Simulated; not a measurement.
**Zn started on a Ga site and Zn started on a Ga site, 5.19 Å apart on the ideal sites in wurtzite GaN, 96 atoms, charge 0**

All numbers come from an electronic-structure code (PAW, plane waves, no spin–orbit coupling) at the single k point (¼, ¼, ¼) without its symmetry partners. The atoms were relaxed with PBEsol in a fixed cell; other functionals are single points on those atoms unless said otherwise. The valence top and gap of the host come from its small cell on a dense mesh, with the band extrema sought between the mesh points, lined up by the mean potential, PBEsol gap 1.87 eV, r²SCAN gap 2.35 eV.

Cell: a = 9.548 Å, b = 11.025 Å, c = 10.371 Å, α = 90.00°, β = 90.00°, γ = 90.00°.

Nearest atoms after relaxation, from the placed atom (for vacancies from the middle of the vacant sites): N at 2.00 Å, N at 2.00 Å, N at 2.01 Å, N at 2.01 Å, Ga at 3.16 Å, Ga at 3.17 Å, Ga at 3.17 Å, Ga at 3.17 Å.

Chemical potentials μ are those of reference phases of the elements at zero temperature by the same functional (the usual solids, diamond for C, grey Sn, and the molecules H2, N2, O2, F2, Cl2, Br2 and S8).

```csv
functional,E(defect) − E(host) − Σ nμ + q·E_VBM (eV),monopole (eV),alignment (eV),formation energy at E_F = VBM (eV),moment (μB),"wall time, shared host"
PBEsol,5.01,0.00,0.00,5.01,1.8,12 s on NVIDIA H100 (relaxation)
r²SCAN,5.25,0.00,0.00,5.25,2.0,15 s on NVIDIA H100
```

r²SCAN one-electron levels near the gap (the ten most localised at most), from the host's valence top:

```tsv
level (eV)	spin	filling	atoms sharing it	element of the atom with most weight
-0.28	up	1.00	25.1	N
-0.20	down	1.00	23.9	N
-0.18	down	1.00	28.9	spread
-0.14	up	1.00	42.8	spread
-0.05	up	1.00	50.5	spread
0.06	down	0.00	31.8	spread
0.12	down	0.00	34.2	spread
```

The charge may sit partly in a band of the host, at the cell's one k point and not at the band edge; then the formation energy is too high and the charge correction doesn't apply as it stands.

PBEsol tends to spread a hole over several anions where a hybrid would trap it on one, and single points on PBEsol atoms lack that distortion.

All elements are taken at their own reference at once; growth conditions shift these energies, within the limits that competing phases set.

One k point and a cell of this size can leave errors of several tenths of an eV in such numbers.
